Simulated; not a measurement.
## Structure optimisation: aluminium, hcp

All numbers below come from DFT, LDA (PW92), plane waves (420 eV) with PAW, scalar-relativistic. (PAW data from PBE, frozen cores regenerated.)

k-point mesh 13×13×7, Fermi-Dirac smearing 0.1 eV, no spin polarisation. Cell and atoms relax.

Starting structure:

```yaml
crystal:
  lattice:
    - [2.863481482, 0.0, 0.0]
    - [-1.431740741, 2.4798477067, 0.0]
    - [0.0, 0.0, 4.6760652602]
  atoms:
    - { symbol: Al, position: [0.3333333333, 0.6666666667, 0.25] }
    - { symbol: Al, position: [0.6666666667, 0.3333333333, 0.75] }
hamiltonian:
  xc: lda
  pseudopotentials:
    kind: paw
    paw:
      Al: "pseudopotentials/Al.paw"
basis:
  ecutwfc: 420
  fft_grid_basis: typed
kpoints:
  mp_grid: { grid: [13, 13, 7], shift: [0, 0, 0] }
magnetization:
  spin_polarized: false
scf:
  occupations: { method: fermi_dirac, width: 0.1 }
relax:
  max_steps: 60
  f_tol: 0.01
  cell: {}
```

Q: What cell does the relaxation end in?

A: P6_3/mmc with a = 2.836 Å, c = 4.573 Å (c/a = 1.613); 15.93 Å³ per atom against 16.60 at the start (-4.1 %).

Q: How much energy does the relaxation gain?

A: 6.9 meV per atom.

Path of the relaxation (the plane waves are chosen anew near the end, which can shift the energy a little):

```tsv
step	E − E(final) (meV/atom)	V (Å³/atom)	P (GPa)	max force (eV/Å)
0	6.90	16.602	-3.07	0.000
1	0.08	15.807	0.64	0.000
2	-0.13	15.937	-0.04	0.000
3	-0.15	15.933	-0.02	0.000
4	-0.22	15.927	0.01	0.000
5	0.00	15.927	-0.02	0.000
```

Cost: the run behind this (2 atoms in its input) took 2.4 s of wall time on 2 threads of Arm Neoverse V2. The host was shared, so the time is rough. The program was a development build.
